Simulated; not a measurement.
The calculation used DFT PBE, scalar-relativistic, plane waves, PAW. All cells share a 420 eV cutoff and Γ-centred k meshes spaced about 0.3 Å⁻¹ or finer (0.25 for metals, 2π included). No spin polarisation in the final relaxations.

Temperature and zero-point effects are left out. All come from trial cells, and lower structures may exist.

Problem. Order these relaxed structures of Mg2Zn3O by energy, lowest first, with the energy over the lowest of them.
A.

```
CELL_PARAMETERS angstrom
3.02004 0.00000 0.00000
-1.51002 2.61543 0.00000
0.00000 0.00000 11.13825
ATOMIC_POSITIONS crystal
Mg 0.66667 0.33333 0.88808
Mg 0.33333 0.66667 0.11192
Zn 0.33333 0.66667 0.68678
Zn 0.00000 0.00000 0.50000
Zn 0.66667 0.33333 0.31322
O 0.00000 0.00000 0.00000
```

B.

```
CELL_PARAMETERS angstrom
3.00781 0.00000 0.00000
-1.50390 2.60484 0.00000
0.00000 0.00000 22.52685
ATOMIC_POSITIONS crystal
Mg 0.66667 0.33333 0.55647
Mg 0.33333 0.66667 0.44353
Mg 0.33333 0.66667 0.05647
Mg 0.66667 0.33333 0.94353
Zn 0.00000 0.00000 0.84244
Zn 0.33333 0.66667 0.75000
Zn 0.00000 0.00000 0.65756
Zn 0.00000 0.00000 0.34244
Zn 0.66667 0.33333 0.25000
Zn 0.00000 0.00000 0.15756
O 0.00000 0.00000 0.50000
O 0.00000 0.00000 0.00000
```

C.

```
CELL_PARAMETERS angstrom
2.99877 0.00000 0.00000
0.00000 2.99877 0.00000
0.00000 0.00000 19.40325
ATOMIC_POSITIONS crystal
Mg 0.50000 0.00000 0.82122
Mg 0.50000 0.00000 0.05537
Mg 0.00000 0.50000 0.17878
Mg 0.00000 0.50000 0.94463
Zn 0.00000 0.50000 0.72204
Zn 0.50000 0.00000 0.27796
Zn 0.00000 0.50000 0.36354
Zn 0.50000 0.00000 0.63646
Zn 0.00000 0.50000 0.54518
Zn 0.50000 0.00000 0.45482
O 0.50000 0.00000 0.94421
O 0.00000 0.50000 0.05579
```

Solution. A (0 meV/atom), C (13 meV/atom), B (39 meV/atom). Forms: A P-3m1; C P4/nmm; B P6_3/mmc. Counting Mg or Zn atoms around O (for each partner element, those within 1.25 times its shortest distance or 1.15 times the sum of covalent radii, where it is the nearest in units of that sum or under 1.3): A has O 6; C has O 6; B has O 6.

For metals, differences of a few meV/atom aren't resolved. Cells relaxed within their symmetry can be saddle points. Some structure types and database cells were kept out of the candidates from the start, so a known form may be missing.

Cost: 6 of the runs behind this (PBE cell relaxation; inputs of 6 to 12 atoms) needed 8.7 s to 1.9 min of wall time each (median 32 s), on one thread of Intel Xeon 6975P-C (Granite Rapids). Launch command: `dft run input.yaml --threads 1 --pin off --max-ram 2560MiB --backend cpu --events-out ev --progress --plain --runs-dir out`. The hosts were shared, so the times are rough. The program was a development build.
